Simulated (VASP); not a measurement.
# GaAs: effective masses

GaAs, F-43m (no. 216), 2 atoms in the cell. PBE, effective masses by finite differences; PAW potentials As, Ga_d (PBE set).

Step in k (1/Å): 0.008.

## Input

INCAR.step1:
```
SYSTEM = GaAs
PREC = Accurate
ENCUT = 700
EDIFF = 1E-8
ISMEAR = 0
SIGMA = 0.02
LASPH = .TRUE.
LREAL = .FALSE.
ALGO = Normal
NELM = 120
LWAVE = .TRUE.
LCHARG = .FALSE.
NBANDS = 16
KPAR = 2
GGA = PE
```

INCAR.step2, as INCAR.step1 but for:
```
+ ISTART = 1
+ LORBIT = 10
```

INCAR.step3, as INCAR.step2 but for:
```
- LWAVE = .TRUE.
+ LWAVE = .FALSE.
```

KPOINTS:
```
Automatic mesh
0
Gamma
  12 12 12
  0 0 0
```

KPOINTS_OPT.step1:
```
path GXWKGLUWLK,UX
16
line-mode
reciprocal
 0.0000000000  0.0000000000  0.0000000000  G
 0.5000000000  0.0000000000  0.5000000000  X

 0.5000000000  0.0000000000  0.5000000000  X
 0.5000000000  0.2500000000  0.7500000000  W

 0.5000000000  0.2500000000  0.7500000000  W
 0.3750000000  0.3750000000  0.7500000000  K

 0.3750000000  0.3750000000  0.7500000000  K
 0.0000000000  0.0000000000  0.0000000000  G

 0.0000000000  0.0000000000  0.0000000000  G
 0.5000000000  0.5000000000  0.5000000000  L

 0.5000000000  0.5000000000  0.5000000000  L
 0.6250000000  0.2500000000  0.6250000000  U

 0.6250000000  0.2500000000  0.6250000000  U
 0.5000000000  0.2500000000  0.7500000000  W

 0.5000000000  0.2500000000  0.7500000000  W
 0.5000000000  0.5000000000  0.5000000000  L

 0.5000000000  0.5000000000  0.5000000000  L
 0.3750000000  0.3750000000  0.7500000000  K

 0.6250000000  0.2500000000  0.6250000000  U
 0.5000000000  0.0000000000  0.5000000000  X
```

KPOINTS_OPT.step2:
```
band edges and their surroundings
46
Reciprocal
  0.0000000000   0.0000000000   0.0000000000 1
  0.0000000000   0.0134972145   0.0134972145 1
 -0.0000000000  -0.0134972145  -0.0134972145 1
  0.0134972145   0.0000000000   0.0134972145 1
 -0.0134972145   0.0000000000  -0.0134972145 1
  0.0134972145   0.0134972145  -0.0000000000 1
 -0.0134972145  -0.0134972145   0.0000000000 1
  0.0134972145   0.0134972145   0.0269944291 1
 -0.0134972145   0.0134972145  -0.0000000000 1
  0.0134972145  -0.0134972145   0.0000000000 1
 -0.0134972145  -0.0134972145  -0.0269944291 1
  0.0134972145   0.0269944291   0.0134972145 1
[... 25 lines left out ...]
 -0.0134972145  -0.0269944291  -0.0134972145 1
  0.0269944291   0.0134972145   0.0134972145 1
  0.0000000000  -0.0134972145   0.0134972145 1
 -0.0000000000   0.0134972145  -0.0134972145 1
 -0.0269944291  -0.0134972145  -0.0134972145 1
  0.0095439719   0.0095439719   0.0190879438 1
 -0.0095439719  -0.0095439719  -0.0190879438 1
  0.0155852409   0.0155852409   0.0155852409 1
 -0.0155852409  -0.0155852409  -0.0155852409 1
```

KPOINTS_OPT.step3:
```
band edges and their surroundings
46
Reciprocal
  0.0000000000   0.0000000000   0.0000000000 1
  0.0000000000   0.0035992572   0.0035992572 1
 -0.0000000000  -0.0035992572  -0.0035992572 1
  0.0035992572   0.0000000000   0.0035992572 1
 -0.0035992572   0.0000000000  -0.0035992572 1
  0.0035992572   0.0035992572  -0.0000000000 1
 -0.0035992572  -0.0035992572   0.0000000000 1
  0.0035992572   0.0035992572   0.0071985144 1
 -0.0035992572   0.0035992572  -0.0000000000 1
  0.0035992572  -0.0035992572   0.0000000000 1
 -0.0035992572  -0.0035992572  -0.0071985144 1
  0.0035992572   0.0071985144   0.0035992572 1
[... 25 lines left out ...]
 -0.0035992572  -0.0071985144  -0.0035992572 1
  0.0071985144   0.0035992572   0.0035992572 1
  0.0000000000  -0.0035992572   0.0035992572 1
 -0.0000000000   0.0035992572  -0.0035992572 1
 -0.0071985144  -0.0035992572  -0.0035992572 1
  0.0025450592   0.0025450592   0.0050901184 1
 -0.0025450592  -0.0025450592  -0.0050901184 1
  0.0041560642   0.0041560642   0.0041560642 1
 -0.0041560642  -0.0041560642  -0.0041560642 1
```

POSCAR:
```
GaAs
1.0
    0.0000000000      2.8268500000      2.8268500000
    2.8268500000      0.0000000000      2.8268500000
    2.8268500000      2.8268500000      0.0000000000
As Ga
1 1
Direct
    0.7500000000      0.7500000000      0.7500000000
    0.0000000000      0.0000000000      0.0000000000
```

Commands (each step's output is kept before the next begins):
```
cat potpaw_PBE.64/As/POTCAR potpaw_PBE.64/Ga_d/POTCAR > POTCAR
cp INCAR.step1 INCAR
cp KPOINTS_OPT.step1 KPOINTS_OPT
mpirun -np 2 vasp_std > vasp.out
cp INCAR.step2 INCAR
cp KPOINTS_OPT.step2 KPOINTS_OPT
mpirun -np 2 vasp_std > vasp.out
cp INCAR.step3 INCAR
cp KPOINTS_OPT.step3 KPOINTS_OPT
mpirun -np 2 vasp_std > vasp.out
```

## Result

- Electron density-of-states mass, one valley: 0.031
- Gap between the edges (eV): 0.52

Hole masses (free-electron masses) by Cartesian direction:

| Band | From the edge (eV) | x | y | z | 110 | 111 |
|---|---|---|---|---|---|---|
| 9 | 0.000 | 0.344 | 0.344 | 0.344 | 2.442 | 0.806 |
| 8 | 0.000 | 0.344 | 0.344 | 0.344 | 0.344 | 0.806 |
| 7 | 0.000 | 0.030 | 0.030 | 0.030 | 0.028 | 0.028 |

Electron masses (free-electron masses) by Cartesian direction:

| Band | From the edge (eV) | x | y | z | 110 | 111 |
|---|---|---|---|---|---|---|
| 10 | 0.000 | 0.031 | 0.031 | 0.031 | 0.031 | 0.031 |

The valence top lies at (0, 0, 0) in units of the reciprocal lattice, where 3 bands meet.

The conduction bottom lies at (0, 0, 0) in units of the reciprocal lattice; its principal masses are 0.031, 0.031, 0.031.

Limits: very small steps in k measure the noise of the levels more than their curvature; spin-orbit coupling is left out, which splits the bands that meet at the valence top and changes their masses.

VASP 6.6.1 took 82 s on 2 cores (Intel Xeon 6975P-C (Granite Rapids)), a shared host.
